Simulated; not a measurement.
Theory: DFT PBE, scalar-relativistic, plane waves, PAW. Cutoff 420 eV, Γ-centred meshes of about 0.25 Å⁻¹ or finer for metals and 0.3 Å⁻¹ for insulators (2π included), Gaussian smearing. No spin polarisation.

These are static total energies at zero pressure.

Two forms of Ge6Pd were relaxed alike.

A.

```xyz
7
Lattice="3.9898 0.0000 0.0000 0.0000 3.9898 0.0000 0.0000 0.0000 8.6955" Properties=species:S:1:pos:R:3 pbc="T T T"
Ge    0.0000    1.9949    7.0110
Ge    1.9949    0.0000    7.0110
Ge    0.0000    1.9949    1.6845
Ge    1.9949    0.0000    1.6845
Ge    0.0000    1.9949    4.3478
Ge    1.9949    0.0000    4.3478
Pd    0.0000    0.0000    0.0000
```

B.

```xyz
7
Lattice="-1.9928 1.9928 8.7232 1.9928 -1.9928 8.7232 1.9928 1.9928 -8.7232" Properties=species:S:1:pos:R:3 pbc="T T T"
Ge    1.9928    0.0000    7.0389
Ge    0.0000    1.9928    7.0389
Ge    1.9928    0.0000    1.6843
Ge    0.0000    1.9928    1.6843
Ge    1.9928    0.0000    4.3616
Ge    0.0000    1.9928    4.3616
Pd    0.0000    0.0000    0.0000
```

**Question.** Which would you expect to be lower, and how large is the difference?

**Answer.** They are level within the accuracy (3 meV/atom apart, with A the lower in these runs). A has space group P4/mmm (No. 123), 19.8 Å³/atom and no gap on its mesh; B has space group I4/mmm (No. 139), 19.8 Å³/atom and no gap. Even the lower one lies +0.09 eV/atom against the reference forms of the elements (uncorrected), so neither is stable at this level. In A, around Ge on a site of symmetry 2mm lie 2 Pd at 2.61 Å and 5 Ge at 2.66–2.82 Å; Ge on a site of symmetry mmm is surrounded by 6 Ge at 2.66–2.82 Å; around Pd lie 8 Ge at 2.61 Å. In B, around Ge on a site of symmetry 2mm lie 2 Pd at 2.61 Å and 5 Ge at 2.68–2.82 Å; around Ge on a site of symmetry -4m2 lie 6 Ge at 2.68–2.82 Å; Pd has 8 Ge at 2.61 Å. Both come from trial cells of a structure search, whose lowest cell (P-3m1, 23.0 Å³/atom) lies 111 meV/atom below the lower of the two.

For metals, differences of a few meV/atom aren't resolved. Trial moments fell under 0.15 μB along the way in P4/mmm and I4/mmm; another start might hold them. Cells relaxed within their symmetry can be saddle points. Some candidate types were left out of the draw beforehand, so a known form may be missing.

Wall-clock times with 7 atoms in the input, where recorded: PBE single point (2 runs), 11 to 31 s each; PBE cell relaxation (3 runs), 70 s to 2.7 min each. They ran on one thread of Intel Xeon 6975P-C (Granite Rapids). Launch command: `dft run input.yaml --threads 1 --pin off --max-ram 2560MiB --backend cpu --events-out ev --progress --plain --runs-dir out`. The times give a sense of scale, and aren't a controlled comparison. The hosts were shared, and the program was a development build.
